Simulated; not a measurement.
# PbS: a single-point run

Wanted: a converged single-point run for PbS, and a check of what comes out. The structure is shown as the input types it. The cell is built on a prototype (CsCl type) and needn't be the phase found in nature.

Computed with an electronic-structure code (density functional or hybrid calculation with the settings of its input, plane waves (as first typed), unless a step's input says otherwise).

3 further runs of the same task are left out: 1 for a known fault of the program, 2 that didn't finish. Runs told in other sessions of the task aren't counted.

## Step 1: The structure to begin with

It takes space group Pm-3m (No. 221, cubic). The conventional cell has a = 3.635 Å, b = 3.635 Å, c = 3.635 Å, α = 90.00°, β = 90.00°, γ = 90.00°. Pb (site symmetry m-3m) is surrounded by 8 S at 3.15 Å. S (site symmetry m-3m) has 8 Pb at 3.15 Å in its first shell of neighbours.

Structure file:

```cif
data_structure
_symmetry_space_group_name_H-M 'Pm-3m'
_symmetry_Int_Tables_number 221
_cell_length_a 3.6351
_cell_length_b 3.6351
_cell_length_c 3.6351
_cell_angle_alpha 90.000
_cell_angle_beta 90.000
_cell_angle_gamma 90.000
_cell_volume 48.04
loop_
_atom_site_label
_atom_site_type_symbol
_atom_site_symmetry_multiplicity
_atom_site_Wyckoff_symbol
_atom_site_fract_x
_atom_site_fract_y
_atom_site_fract_z
_atom_site_occupancy
Pb1 Pb 1 a 0.00000 0.00000 0.00000 1
S1 S 1 b 0.50000 0.50000 0.50000 1
```

## Step 2: The run

input.yaml

```yaml
crystal:
  lattice:
    - [3.6351320118, 0.0, 0.0]
    - [0.0, 3.6351320118, 0.0]
    - [0.0, 0.0, 3.6351320118]
  atoms:
    - { symbol: Pb, position: [0.0, 0.0, 0.0] }
    - { symbol: S, position: [0.5, 0.5, 0.5] }
kpoints:
  mp_grid: { grid: [6, 6, 6] }
hamiltonian:
  xc: r2scan
scf:
  occupations: { method: fermi_dirac, width: 0.02 }
  n_extra_bands: 4
  convergence: { dr2_threshold: 1.0 }
  max_iter: 88
output:
  forces: true
  stress: true
  eigenvalues: true
```

Started as:

```
$ dft run input.yaml --threads 4 --pin off --max-ram 3686MiB --backend cpu --events-out ev --progress --plain --runs-dir out
```

**Question.** How will this run end, and is anything wrong with its input?

The program finished normally, with warnings (force scf threshold loose, stress scf threshold loose). Its log warns: «scf.convergence.dr2_threshold = 1e0 eV is looser than this run's default, which is 1e-7 eV or tighter. The error in the forces grows as the threshold's square root ...»

The threshold asked is loose, but the program put off the close and ended at dr2 = 7.2e-8, so little accuracy was lost here.

To check: delete scf.convergence.dr2_threshold (the default then holds).

Of two timed runs behind this (inputs of 2 atoms), the shorter took 1.6 s of wall time and the longer 1.8 s, on 4 threads of Arm Neoverse N1. For example: r2SCAN single point, 1.6 s. The hosts were shared with other jobs. The program was a development build.
